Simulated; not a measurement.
## Hf₃O and its competing phases

Level of theory: DFT PBE, scalar-relativistic, plane waves, PAW. All cells share a 420 eV cutoff and Γ-centred k meshes spaced about 0.3 Å⁻¹ or finer (0.25 for metals, 2π included). No spin polarisation.

Formation energies are uncorrected and refer to the elements' standard structures at the same level (O₂ as a molecule).

These are static total energies at zero pressure. For metals, differences of a few meV/atom aren't resolved. These runs have no spin–orbit coupling, which can matter for Hf.

The competitors are the elements and 1 reference phase of this chemical system (from databases or known types: HfO2), relaxed at the same level; other known phases may be missing.

The candidate was reached from: Zr3O type (R-3c).

Space group R-3c:H (No. 167). a = 5.597 Å, b = 5.597 Å, c = 15.401 Å, α = 90.00°, β = 90.00°, γ = 120.00°
| atom | site | symmetry | x | y | z |
| --- | --- | --- | --- | --- | --- |
| Hf | 18e | .2 | 0.3370 | 0.0000 | 0.2500 |
| O | 6b | -3. | 0.6667 | 0.3333 | 0.3333 |

The lowest competing mixture at this composition:

| phase | space group | source | share of atoms | ΔE_f (eV/atom) |
| --- | --- | --- | --- | --- |
| Hf | - | element | 0.6250 | -0.0012 |
| HfO2 | P2_1/c (No. 14) | COD | 0.3750 | -3.461 |

The lowest database cell of Hf (-0.0012) lies slightly below the reference, hence the non-zero entry.

Task: What are the hull's energy here, the candidate's formation energy and its margin?

Result: The hull lies at -1.299 eV/atom, the weighted sum of the last column. The candidate has -1.322 eV/atom, which is 23 meV/atom below it (24 meV/atom from unrounded values). The candidate matches no cell in the subsets of the Crystallography Open Database and the Materials Project at hand. So it is stable against the phases compared, though an unlisted phase or errors of the functional could undo that. Phonons aren't part of this comparison. It has the anti-AlF3 type.
